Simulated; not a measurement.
What DFT gives for Na₂CuAs

```
Na Cu As
1.0
     4.41663    3.49099    0.00000
     4.41663   -3.49099    0.00000
     0.00000    0.00000   -5.30701
Na Cu As
4 2 2
Direct
  0.68730 0.96990 0.75300
  0.31270 0.03010 0.25300
  0.96990 0.68730 0.24700
  0.03010 0.31270 0.74700
  0.49820 0.49820 0.00000
  0.50180 0.50180 0.50000
  0.24190 0.75810 0.75000
  0.75810 0.24190 0.25000
```

The numbers come from plane-wave PAW DFT: PBE, no spin polarisation, 420 eV, 5×5×5 Γ-centred k points, gaussian occupations (width 0.0566 eV). Nothing was relaxed.

Question: Describe some of the short contacts.

Answer: Cu–As at 2.24 Å: least valence density 0.60 e/Å³ and ELF 0.40 there. Na–As at 3.02 Å: least valence density 0.09 e/Å³ and ELF 0.06 there, a closed-shell (ionic or weak) contact. Na–Na at 3.03 Å: least valence density 0.03 e/Å³ and ELF 0.02 there, so no covalent bond. Both are smooth PAW fields, read partly inside the augmentation spheres.

Question: Where is the largest force?

Answer: The largest is on As7 (and as large on other atoms): 1.51 eV/Å, components (0.00, -1.51, 0.00). It makes 144° with the line to a nearest neighbour, Cu5 at 2.24 Å, pointing away from it.

Question: What is the formation energy?

Answer: -0.35 eV an atom against the elements' usual phases (free molecules for gases, crystals otherwise, with no correction for O₂ or N₂), so it is bound against them; other compounds may still compete. Relaxing would lower it.

Question: What is the band gap?

Answer: The gap is 0.53 eV, indirect (the least direct gap found is 0.65 eV).

Question: How is the charge shared?

Answer: Bader charges in e: Na +0.78, Cu -0.24, As -1.32. In the mean Na gives up most and As takes most.

Origin: a known structure type with other elements, at an estimated volume, so it need not be a known compound. Caveats: atoms or cell far from equilibrium.

The run behind this (8 atoms in its input) took 2.5 min of wall time on one thread (processor not recorded). The program was a development build.
